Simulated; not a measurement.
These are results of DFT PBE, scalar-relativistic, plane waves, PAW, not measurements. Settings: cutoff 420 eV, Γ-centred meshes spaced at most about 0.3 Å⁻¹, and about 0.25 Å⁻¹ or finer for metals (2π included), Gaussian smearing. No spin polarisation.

Each guess is relaxed in cell and atoms at zero pressure, on a coarse mesh first where it starts far from rest and then on a converged one. The steps can't lower the symmetry of the start, but it can rise. Energies are static (0 K, no zero-point motion).

Two unrelaxed guesses for Ga3PN2:

A.

```
Ga P N
1.0
     2.61389    1.50913    4.13990
    -2.61389    1.50913    4.13990
     0.00000   -3.01826    4.13990
Ga P N
3 1 2
Cartesian
  -1.3069 0.7546 2.0699
  1.3069 0.7546 2.0699
  0.0000 -1.5091 2.0699
  0.0000 0.0000 0.0000
  0.0000 0.0000 7.7628
  0.0000 0.0000 4.6569
```

B.

```
Ga P N
1.0
     4.28994    0.00000    0.00000
    -2.14497    3.71520    0.00000
     0.00000    0.00000    6.76236
Ga P N
3 1 2
Direct
  0.00000 0.00000 0.50000
  0.66667 0.33333 0.64932
  0.33333 0.66667 0.35068
  0.00000 0.00000 0.00000
  0.66667 0.33333 0.24834
  0.33333 0.66667 0.75166
```

Question: Where do they end, and which end is lower?

Answer: B ends lower, by 0.40 eV/atom. A: R-3m at 16.3 Å³/atom → R-3m at 18.8 Å³/atom; B: P-3m1 at 18.0 Å³/atom → P-3m1 at 12.1 Å³/atom. Counting N or P atoms around Ga (for each partner element, those within 1.25 times its shortest distance or 1.15 times the sum of covalent radii, where it is the nearest in units of that sum or under 1.3), the end of A has Ga 4 and the end of B has Ga 6. End of A. Conventional cell: a = 5.733 Å, c = 11.861 Å. Around Ga lie 2 N at 1.96 Å and 2 P at 2.58 Å; P is surrounded by 6 Ga at 2.58 Å; N has 3 Ga at 1.96 Å. End of B. Conventional cell: a = 3.164 Å, c = 8.383 Å. Ga on a site of symmetry -3m has 6 N at 2.21 Å; around P lie 6 Ga at 2.53 Å; around N lie 6 Ga at 2.18–2.21 Å; 1 more site not described.

Ends held by symmetry can be saddle points. Even the lowest of the cells shown lies +0.18 eV/atom against the elements. Some types were kept out of the candidates beforehand, so the set may lack a known form.
